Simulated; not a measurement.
## ZrGeS in the PbFCl-type structure

**The experiment.** The Crystallography Open Database holds a cell as deposited of tetragonal ZrGeS (space group P4/nmm), temperature not stated (1964): a, c = 3.626, 8.019 Å, 17.57 Å³/atom.

Level of theory: DFT, PBE, scalar-relativistic, no spin polarisation; plane waves to 420 eV with PAW datasets, Γ-centred 8×8×4 mesh, 0.05 eV Gaussian smearing. The datasets are the program's generated set soft_2.

```
CELL_PARAMETERS angstrom
3.64884 0.00000 0.00000
0.00000 3.64884 0.00000
0.00000 0.00000 8.08877
ATOMIC_POSITIONS crystal
Zr 0.50000 0.00000 0.27586
Zr 0.00000 0.50000 0.72414
Ge 0.00000 0.00000 0.00000
Ge 0.50000 0.50000 0.00000
S 0.50000 0.00000 0.62115
S 0.00000 0.50000 0.37885
```

The start was a prototype's sites filled with these elements; the Crystallography Open Database holds the compound in this structure.

The geometry was relaxed with PBE and stays fixed; the gap of the first row includes a band path, the others are on their meshes. A negative pressure means that the level wants a smaller cell.

| level | k-mesh | gap (eV) | P (GPa) | rough cost (core-min) |
| --- | --- | --- | --- | --- |
| PBE | 8×8×4 | metal | 0.0 | – |

Problem. And under r²SCAN (8×8×4, 500 eV): gap, pressure?

Solution. Gap zero (metallic), pressure -1.0 GPa; cost roughly 40 core-seconds.

Problem. What do the gap and the pressure become under PBE with spin–orbit coupling (8×8×4)?

Solution. Gap zero (metallic), pressure 0.0 GPa; cost roughly 2.5 core-minutes.

Problem. What do the gap and the pressure become under LDA (8×8×4)?

Solution. Gap zero (metallic), pressure -7.3 GPa; cost roughly 16 core-seconds.

Problem. And under PBEsol (8×8×4): gap, pressure?

Solution. Gap zero (metallic), pressure -4.7 GPa; cost of the order of 17 core-seconds.

**Why the levels differ.**

To first order a pressure P at this geometry moves the equilibrium volume by ΔV/V ≈ P/B0, with B0 = 119 GPa from PBE's equation of state: r²SCAN −0.99/119.3 = −0.8 %, about 17.8 Å³/atom; PBEsol −4.65/119.3 = −3.9 %, about 17.2 Å³/atom; LDA −7.33/119.3 = −6.1 %, about 16.8 Å³/atom (from 17.95). These are estimates, not relaxations, and those over 6 % overshoot where the cell shrinks, since it stiffens.

The database's cell has 17.57 Å³/atom; among these estimates r²SCAN comes closest.

The pressures rise from LDA over PBEsol to PBE. The gradient terms favour an uneven density and so weaken the binding; PBEsol's are smaller than PBE's, and LDA has none.

**Against experiment.** PBE gives 3.649, 8.089 Å and 17.95 Å³/atom, +2.1 % in volume (+0.7 % in length) from the database's cell. PBE usually overestimates volumes by a few per cent.

Pressures are a third of the stress tensor's trace; costs are rough, on shared cores (Arm Neoverse V1).
